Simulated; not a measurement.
Theory: DFT PBE, scalar-relativistic, plane waves, PAW. All cells share a 420 eV cutoff and Γ-centred k meshes spaced at most about 0.3 Å⁻¹ (about 0.25 or finer for metals, 2π included). No spin polarisation.

These are static total energies at zero pressure.

Two relaxed structures of Sn3Te:

A. Space group P4/mmm (No. 123), tetragonal, a = 3.827 Å, c = 7.709 Å. Around Sn on a site of symmetry 4mm lie 4 Te at 3.31 Å, 4 Sn at 3.34 Å and 6 Sn at 3.80–3.91 Å; Sn on a site of symmetry 4/mmm has 8 Sn at 3.34 Å, 4 Sn at 3.83 Å and 2 Te at 3.85 Å; Te has 8 Sn at 3.31 Å, 4 Te at 3.83 Å and 2 Sn at 3.85 Å.

B. Space group Pm-3m (No. 221), cubic, a = 4.878 Å. Sn is surrounded by 4 Te at 3.45 Å and 8 Sn at 3.45 Å; Te is surrounded by 12 Sn at 3.45 Å.

Question: Which would you expect to be lower, and how large is the difference?

Answer: A is lower, by 42 meV/atom. A has Sn and Te ordered on bcc sites, space group P4/mmm (No. 123), 28.2 Å³/atom and no gap on its mesh; B has the Cu3Au (L1_2) type, space group Pm-3m (No. 221), 29.0 Å³/atom and no gap. Counting Sn atoms around Te (those within 1.25 times the shortest such distance or 1.15 times the sum of covalent radii, 1.27 where that leaves under three; a plus sign parts nearer from farther groups; the shortest distance is added where it exceeds 1.18 times the sum of covalent radii), A has Te 8+2 from 3.3 Å and B has Te 12 from 3.4 Å. Even the lower one lies +0.04 eV/atom against the reference forms of the elements (uncorrected), so neither is stable at this level. Origin: A, invented; B, reached from a Materials Project cell, among other starts. The lowest form computed isn't among them: it has space group Im-3m (No. 229), 30.6 Å³/atom and lies 118 meV/atom below the best shown.

These runs have no spin–orbit coupling, which can matter for Te. Cells relaxed within their symmetry can be saddle points. Some types were kept out of the candidates beforehand, so the set may lack a known form.
